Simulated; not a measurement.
Input

```yaml
crystal:
  lattice:
    - [-2.155009903, 1.7732158324, 1.5796708855]
    - [1.7732158324, -2.155009903, 1.5796708855]
    - [3.9763386538, 3.9763386538, -2.278927425]
  atoms:
    - { symbol: Mg, position: [0.9583535844, 0.0416464156, 0.0] }
    - { symbol: Mg, position: [0.7916464156, 0.2083535844, 0.5] }
hamiltonian:
  xc: pbe
  pseudopotentials:
    kind: paw_fr
    paw:
      Mg: "pseudopotentials/Mg.paw"
basis:
  ecutwfc: 420
  fft_grid_basis: typed
kpoints:
  mp_grid: { grid: [13, 13, 6], shift: [0, 0, 0] }
magnetization:
  noncollinear: true
  spin_orbit: true
scf:
  occupations: { method: fermi_dirac, width: 0.1 }
```

Terminal output

```
Engine: dft, x86_64-unknown-linux-gnu
Pseudopotentials: kind: paw_fr
Pseudopotential: Mg, paw_fr, valence charge 10, recommended cutoff 420 eV (normal) 
Functional definition: PBE
  parameter kappa = 0.804
  parameter beta = 0.06672455060314922
  exchange = pbe_x(kappa = kappa, mu = beta*pi^2/3)
  correlation = pbe_c(beta = beta)
non-collinear run that drives no moment, with spin-orbit: no starting moment large enough to seed its density (crystal.atoms[].spin), no starting occupations that ask for one, no magnetisation constraint and no magnetic field, so the semilocal B_xc is pinned to zero
Crystal: 2 atoms, lattice volume = 45.931 Å³
Basis set: ecut = 420 eV, 911 PW (Γ)
Bands: 28, of which v1, the nominal top of the filled ones, is band 20 counted from 1 (19 counted from 0)
Symmetry: 4 space group operations + 4 with time reversal
Magnetic group: BNS 15.86 (UNI 93), of the structure as read, at distance tolerance 3.6e-5 Å
k-points: 280 of 1014
Projection manifold: j_resolved (fully-relativistic pseudo-atomic orbitals)
Non-local potential: Mg, projectors of the file, l = 0: 3, l = 1: 4, l = 2: 2
PAW form: soft (Blöchl's): semilocal exchange-correlation on the pseudo side does not see the compensation charge
PAW one-centre angular grid: Mg, 110 points (default); XC on 96 Gauss nodes
Initial density: superposition of atomic densities (chi_scale 0.1, normalization cell)
Initial wavefunctions: pseudopotential atomic-orbital guess
Functional: x = pbe(κ = 0.804, μ = 0.2195149727645171), c = pbe(β = 0.06672455060314922)
SCF iter   1: F=—  HF=-3847.704698 eV  |F-HF|=—  |Δ(HF+E_count)|=         —  Δρ=1.31e-2  dr2=1.06e-1  dr2_m=0.00e0 (ungated)  ethr=3.10e-3  |M|=0.00e0 ∫|m|=0.00e0 μB  |m|>n=0.0e0 m-floor=0.0e0 τ_xc=0.0e0  β_m=0.30  ⟨swp⟩=8.1  Hψ=21742  notcnv=0  defer=60
SCF iter   2: F=—  HF=-3847.704336 eV  |F-HF|=—  |Δ(HF+E_count)|=   3.62e-4  Δρ=1.09e-2  dr2=7.36e-2  dr2_m=0.00e0 (ungated)  ethr=5.31e-4  |M|=0.00e0 ∫|m|=0.00e0 μB  |m|>n=0.0e0 m-floor=0.0e0 τ_xc=0.0e0  β_m=0.48  ⟨swp⟩=1.0  Hψ=5041  notcnv=0  defer=84
SCF iter   3: F=—  HF=-3847.693854 eV  |F-HF|=—  |Δ(HF+E_count)|=   1.05e-2  Δρ=3.22e-3  dr2=6.29e-3  dr2_m=0.00e0 (ungated)  ethr=3.68e-4  |M|=0.00e0 ∫|m|=0.00e0 μB  |m|>n=0.0e0 m-floor=0.0e0 τ_xc=0.0e0  β_m=0.82  ⟨swp⟩=2.0  Hψ=4542  notcnv=0  defer=84
SCF iter   4: F=—  HF=-3847.692580 eV  |F-HF|=—  |Δ(HF+E_count)|=   1.27e-3  Δρ=8.44e-5  dr2=1.38e-6  dr2_m=0.00e0 (ungated)  ethr=3.14e-5  |M|=0.00e0 ∫|m|=0.00e0 μB  |m|>n=0.0e0 m-floor=0.0e0 τ_xc=0.0e0  β_m=0.83  ⟨swp⟩=1.4  Hψ=4176  notcnv=0  defer=84
SCF iter   5: F=—  HF=-3847.692583 eV  |F-HF|=—  |Δ(HF+E_count)|=   2.13e-6  Δρ=4.55e-5  dr2=3.71e-7  dr2_m=0.00e0 (ungated)  ethr=5.00e-10  |M|=0.00e0 ∫|m|=0.00e0 μB  |m|>n=0.0e0 m-floor=0.0e0 τ_xc=0.0e0  β_m=0.74  ⟨swp⟩=3.8  Hψ=11115  notcnv=0
SCF iter   6: F=-3847.692582 eV  HF=-3847.692582 eV  |F-HF|=2.75e-9  |Δ(HF+E_count)|=   4.77e-7  Δρ=3.24e-6  dr2=2.84e-9  dr2_m=0.00e0 (ungated)  ethr=5.00e-10  |M|=0.00e0 ∫|m|=0.00e0 μB  |m|>n=0.0e0 m-floor=0.0e0 τ_xc=0.0e0  ⟨swp⟩=2.9  Hψ=8234  notcnv=0
SCF 1 converged in 6 iterations: F = -3847.692582 eV  dr2 = 2.84e-9
SCF converged after 6 iterations
Magnetization: |M| = 0.0000 μB,  M = (+0.0000, +0.0000, +0.0000) μB
Absolute magnetization: 0.0000 μB (∫|m|)
  site 0: m = (+0.0000, +0.0000, +0.0000) μB, |m| = 0.0000 μB  (R = 1.31 Å)
  site 1: m = (+0.0000, +0.0000, +0.0000) μB, |m| = 0.0000 μB  (R = 1.31 Å)
Free energy (F): -3847.692582 eV
Harris-Foulkes:  -3847.692582 eV  (|F-HF|=2.75e-9)
Internal energy: -3847.659356 eV  (E = F + TS)
E sigma→0 (E₀):  -3847.675969 eV
Entropy (-TS):   -0.033226 eV (-16.613 meV/atom)
Fermi energy:    5.672380 eV
--- Per-component energies (eV) ---
  E_band       = -714.959718
  E_kinetic    = 149.677850
  E_local      = -3241.224592  (includes V_loc(G=0)·N_el)
  E_nonlocal   = 191.317266
  E_hartree    = 1157.533554
  E_xc         = -56.819758
  E_vxc        = -73.298328  (∫ρ·V_xc dr)
  E_paw        = -585.069038  (= ΣΔE_a)
  E_vpaw       = -56.499070  (= ΣTr[D̂ρ^β])
  E_aug_tail   = -0.000007  (compensation charges beyond the density's cutoff)
  E_ewald      = -1463.074631
  E_smearing   = -0.033226  (= −TS)
  E_closure    = 0.000000  (closes the sum)
  Σ components = -3847.692582   (vs F -3847.692582, Δ=0.00e0)
```

The run behind this (2 atoms in its input) took 39 s of wall time on one thread (processor not recorded). The program was a development build.
